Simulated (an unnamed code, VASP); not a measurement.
**Ga4HN4: VASP beside the unnamed code**

```
CELL_PARAMETERS angstrom
3.18900 0.00000 0.00000
0.00000 5.18500 0.00000
0.00000 0.00000 25.20585
ATOMIC_POSITIONS crystal
N 0.00000 0.13212 0.32003
N 0.50000 0.62300 0.35391
N 0.50000 0.12503 0.42577
N 0.00000 0.62444 0.46116
N 0.00000 0.12564 0.53351
N 0.50000 0.62357 0.56858
N 0.50000 0.13060 0.64185
N 0.00000 0.62769 0.67411
Ga 0.00000 0.51221 0.31571
Ga 0.50000 0.00000 0.35391
Ga 0.50000 0.50127 0.42575
Ga 0.00000 0.99894 0.46104
Ga 0.00000 0.50267 0.53392
Ga 0.50000 0.99633 0.56721
Ga 0.50000 0.50491 0.64445
Ga 0.00000 0.97175 0.66548
H 0.00000 0.06329 0.28166
H 0.00000 0.60460 0.25671
```

Alike in both runs: functional LDA; k mesh 6 × 4 × 1; no spin polarisation.

The unnamed code relaxed the structure, and its values are those at the end. VASP's run is a single point on that final structure, the one shown.

|  | VASP | unnamed code |
| --- | --- | --- |
| version | VASP 6.6.1 | unnamed code |
| potentials or method | VASP PAW LDA potentials, release 64 (N, Ga_d, H) | scalar-relativistic, plane waves, PAW |
| plane-wave cutoff (eV) | 520 | 420 |
| occupations | gaussian, width 0.01 eV | fixed |
| valence electrons in the cell | 146 | 146 |

|  | VASP | unnamed code | unnamed code less VASP |
| --- | --- | --- | --- |
| gap on the k mesh at the Fermi level (eV) | 1.95 | 1.94 | -0.003 |
| least direct gap on the mesh (eV) | 1.95 | 1.95 | -0.003 |
| rms of the force components (eV/Å) | 0.067 | 0.065 | -0.0028 |

The unnamed code warned: «xc_potential_rough_in_thin_density».

Expect the measured gap to be larger: semilocal functionals such as LDA lack the derivative discontinuity.

Time and hardware:

|  | VASP | unnamed code |
| --- | --- | --- |
| wall time | not given | 62 s |
| run on | 1 core | 8 threads |
| processor | Intel Xeon Platinum 8488C (Sapphire Rapids) | Arm Neoverse V2 |
| launch command | `mpirun -np 1 vasp_std > vasp.out` | `dft run input.yaml --threads 8 --pin off --max-ram 12288MiB --backend cpu --events-out ev --progress --plain --runs-dir out` |

Each time is that of a single run on a shared host, so it is rough. The unnamed code's time covers its whole relaxation, of 8 steps. The unnamed code was a development build. These times show the scale of the cost.
